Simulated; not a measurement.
Input

```yaml
crystal:
  lattice:
    - [2.4665664888, 0.0, 0.0]
    - [-1.2332832444, 2.1361092394, 0.0]
    - [0.0, 0.0, 8.5267357088]
  atoms:
    - { symbol: C, position: [1.0, 1.0, 0.25] }
    - { symbol: C, position: [0.0, 0.0, 0.75] }
    - { symbol: C, position: [0.3333333333, 0.6666666667, 0.25] }
    - { symbol: C, position: [0.6666666667, 0.3333333333, 0.75] }
hamiltonian:
  xc: pbe
  pseudopotentials:
    kind: paw
    paw:
      C: "pseudopotentials/C.paw"
basis:
  ecutwfc: 420
  fft_grid_basis: typed
kpoints:
  mp_grid: { grid: [14, 14, 4], shift: [0, 0, 0] }
magnetization:
  spin_polarized: false
scf:
  occupations: { method: fermi_dirac, width: 0.05 }
```

Terminal output

```
Engine: dft, x86_64-unknown-linux-gnu
Pseudopotentials: kind: paw
Pseudopotential: C, paw, valence charge 4, recommended cutoff 420 eV (normal) 
Functional definition: PBE
  parameter kappa = 0.804
  parameter beta = 0.06672455060314922
  exchange = pbe_x(kappa = kappa, mu = beta*pi^2/3)
  correlation = pbe_c(beta = beta)
Crystal: 4 atoms, lattice volume = 44.926 Å³
Basis set: ecut = 420 eV, 839 PW (Γ)
Bands: 12, of which v1, the nominal top of the filled ones, is band 8 counted from 1 (7 counted from 0)
Symmetry: 24 space group operations
Space group: P63/mmc (ITA 194), of the structure as read, at distance tolerance 3.6e-5 Å
k-points: 72 of 784
Non-local potential: C, projectors of the file, l = 0: 2, l = 1: 2, l = 2: 1
PAW form: soft (Blöchl's): semilocal exchange-correlation on the pseudo side does not see the compensation charge
PAW one-centre angular grid: C, 110 points (default); XC on 64 Gauss nodes
Initial density: superposition of atomic densities (neutral atoms: chi_scale 0, normalization atom), corrected by the library's trained network
Initial wavefunctions: pseudopotential atomic-orbital guess
Functional: x = pbe(κ = 0.804, μ = 0.2195149727645171), c = pbe(β = 0.06672455060314922)
SCF iter   1: F=—  HF=-1003.778364 eV  |F-HF|=—  |Δ(HF+E_count)|=         —  Δρ=4.02e-3  dr2=8.65e-3  ethr=1.77e-3  ⟨swp⟩=5.9  Hψ=5067  notcnv=0
SCF iter   2: F=—  HF=-1003.776718 eV  |F-HF|=—  |Δ(HF+E_count)|=   1.65e-3  Δρ=1.69e-3  dr2=7.73e-4  ethr=5.41e-5  ⟨swp⟩=2.7  Hψ=2159  notcnv=0
SCF iter   3: F=—  HF=-1003.777056 eV  |F-HF|=—  |Δ(HF+E_count)|=   3.38e-4  Δρ=4.30e-4  dr2=2.28e-5  ethr=4.83e-6  ⟨swp⟩=2.1  Hψ=1567  notcnv=0
SCF iter   4: F=—  HF=-1003.777108 eV  |F-HF|=—  |Δ(HF+E_count)|=   5.22e-5  Δρ=8.54e-5  dr2=2.63e-6  ethr=1.42e-7  ⟨swp⟩=2.6  Hψ=1425  notcnv=0
SCF iter   5: F=—  HF=-1003.777108 eV  |F-HF|=—  |Δ(HF+E_count)|=   3.62e-7  Δρ=2.42e-5  dr2=1.66e-7  ethr=1.64e-8  ⟨swp⟩=2.0  Hψ=1367  notcnv=0
SCF iter   6: F=-1003.777108 eV  HF=-1003.777108 eV  |F-HF|=4.72e-9  |Δ(HF+E_count)|=   1.36e-7  Δρ=3.40e-6  dr2=3.14e-9  ethr=6.25e-10  ⟨swp⟩=2.1  Hψ=1734  notcnv=0
SCF 1 converged in 6 iterations: F = -1003.777108 eV  dr2 = 3.14e-9
SCF converged after 6 iterations
Free energy (F): -1003.777108 eV
Harris-Foulkes:  -1003.777108 eV  (|F-HF|=4.72e-9)
Internal energy: -1003.777107 eV  (E = F + TS)
E sigma→0 (E₀):  -1003.777107 eV
Entropy (-TS):   -0.000001 eV (-0.000 meV/atom)
Fermi energy:    4.600333 eV
--- Per-component energies (eV) ---
  E_band       = -72.685245
  E_kinetic    = 363.195986
  E_local      = -904.812500  (includes V_loc(G=0)·N_el)
  E_nonlocal   = 109.134074
  E_hartree    = 312.231980
  E_xc         = -191.840932
  E_vxc        = -237.480833  (∫ρ·V_xc dr)
  E_paw        = -397.353009  (= ΣΔE_a)
  E_vpaw       = -27.186313  (= ΣTr[D̂ρ^β])
  E_aug_tail   = 0.000032  (compensation charges beyond the density's cutoff)
  E_ewald      = -294.332738
  E_smearing   = -0.000001  (= −TS)
  E_closure    = 0.000000  (closes the sum)
  Σ components = -1003.777108   (vs F -1003.777108, Δ=0.00e0)
```

Cost: the run behind this (4 atoms in its input) needed 2.5 s of wall time on one thread (processor not recorded). The program was a development build.
